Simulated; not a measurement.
**Structures of Bi$_{3}$Se: which is lowest?**

Plane-wave DFT with scalar-relativistic PAW potentials, cutoff 420 eV, Γ-centred meshes chosen by cell and gap, Gaussian smearing with energies taken to zero width. Every cell was relaxed (cell and atoms) in a run of its own, within the symmetry of its start. Functional: PBE.

Relaxed structures (starts from databases or built by putting these elements on another compound's sites):
A. Fm-3m, 4 atoms in the computed cell, a = 7.712 Å; sites (symmetry × multiplicity) Bi -43m × 8 + m-3m × 4, Se m-3m × 4; start: built
B. I4/mmm, 4 atoms in the computed cell, a = 4.593 Å, c = 11.168 Å; sites (symmetry × multiplicity) Bi -4m2 × 4 + 4/mmm × 2, Se 4/mmm × 2; start: built

Task: Rank them by energy. Could pressure change the order?

Result:
| structure | group | E − E(lowest) (meV/atom) | V (Å³/atom) | gap on mesh (eV) |
| --- | --- | --- | --- | --- |
| A | Fm-3m | 0.0 | 28.66 | 0.00 |
| B | I4/mmm | 82 | 29.45 | 0.00 |

A is lowest, 82 meV/atom under B. The lowest is also the densest of these, so pressure wouldn't bring one of the others in at first order. Other structures may lie lower than all of these, and vibrations aren't counted.

Spin-orbit coupling is left out, which matters for the bands of heavy elements. Spin polarisation was left out, and a magnetic state may lie lower. For Tl, Pb and Bi spin-orbit coupling shifts energies too.

Of two timed runs behind this (PBE cell relaxation; inputs of 4 atoms), the shorter took 21 s of wall time and the longer 3.8 min, on one thread of Intel Xeon 6975P-C (Granite Rapids). Launch command: `dft run input.yaml --threads 1 --pin off --max-ram 2560MiB --backend cpu --events-out ev --progress --plain --runs-dir out`. The hosts were shared, and the program was a development build.
